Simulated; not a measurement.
Computed with an electronic-structure code, DFT PBE, scalar-relativistic, plane waves, PAW. All cells share a 420 eV cutoff and Γ-centred k meshes spaced at most about 0.3 Å⁻¹ (about 0.25 or finer for metals, 2π included). No spin polarisation.

Each guess is relaxed in cell and atoms at zero pressure, on a coarse mesh first where it starts far from rest and then on a converged one. The steps can't lower the symmetry of the start, but it can rise. Energies are static (0 K, no zero-point motion).

Two unrelaxed guesses for Al2P3:

A.

```
CELL_PARAMETERS angstrom
3.75503 0.00000 0.00000
0.00000 3.75503 0.00000
0.00000 0.00000 6.34106
ATOMIC_POSITIONS crystal
Al 0.00000 0.00000 0.77290
Al 0.00000 0.00000 0.22710
P 0.50000 0.50000 0.75505
P 0.50000 0.50000 0.24495
P 0.50000 0.50000 0.50000
```

B.

```
CELL_PARAMETERS angstrom
4.63675 0.00000 0.00000
0.00000 3.93037 2.68320
0.00000 -3.93037 2.68320
ATOMIC_POSITIONS crystal
Al 0.50000 0.17276 0.94647
Al 0.50000 0.94647 0.17276
P 0.50000 0.68946 0.46351
P 0.50000 0.46351 0.68946
P 0.00000 0.59431 0.59431
```

Question: Do they relax into the same structure? If not, which is lower?

Answer: No. A ends lower, by 97 meV/atom. A: P4/mmm at 17.9 Å³/atom → P4/mmm at 16.6 Å³/atom; B: Amm2 at 19.6 Å³/atom → Amm2 at 18.1 Å³/atom. Counting P atoms around Al (those within 1.25 times the shortest such distance or 1.15 times the sum of covalent radii, 1.27 where that leaves under three; a plus sign parts nearer from farther groups), the end of A has Al 4+4 and the end of B has Al 5. The end of A holds P–P chains (shortest 2.37 Å); in the end of B the shortest P–P distance is 2.83 Å. End of A. Conventional cell: a = 3.356 Å, c = 7.390 Å. Al is surrounded by 4 P at 2.56 Å, 4 P at 2.84 Å, 1 Al at 3.12 Å and 4 Al at 3.36 Å; P on a site of symmetry 4mm is surrounded by 2 P at 2.37–2.51 Å and 4 Al at 2.56 Å; P on a site of symmetry 4/mmm is surrounded by 2 P at 2.51 Å and 8 Al at 2.84 Å. End of B. Conventional cell: a = 3.219 Å, b = 11.141 Å, c = 5.057 Å. Around Al lie 4 P at 2.39–2.45 Å and 1 P at 2.65 Å; P on a site of symmetry m is surrounded by 2 Al at 2.39–2.41 Å, 1 Al at 2.65 Å and 2 P at 2.83 Å; P on a site of symmetry mm2 has 4 Al at 2.45 Å, 4 P at 2.83 Å and 2 P at 3.22 Å.

Cells without such a test can be saddle points. Shaken at random and relaxed again, the end of A falls into a cell with space group Pmmn (No. 59), 258 meV/atom lower, so it is a saddle point or a shallow minimum. Neither end is the lowest form computed: that has space group C2/m (No. 12) and lies 276 meV/atom below the better end. Even the lowest of the cells shown lies +0.07 eV/atom against the elements. In Amm2, P4/mmm an odd number of electrons in the primitive cell allows no gap without spin; a larger cell or a magnetic state could open one. Some structure types and database cells were kept out of the candidates from the start, so a known form may be missing.
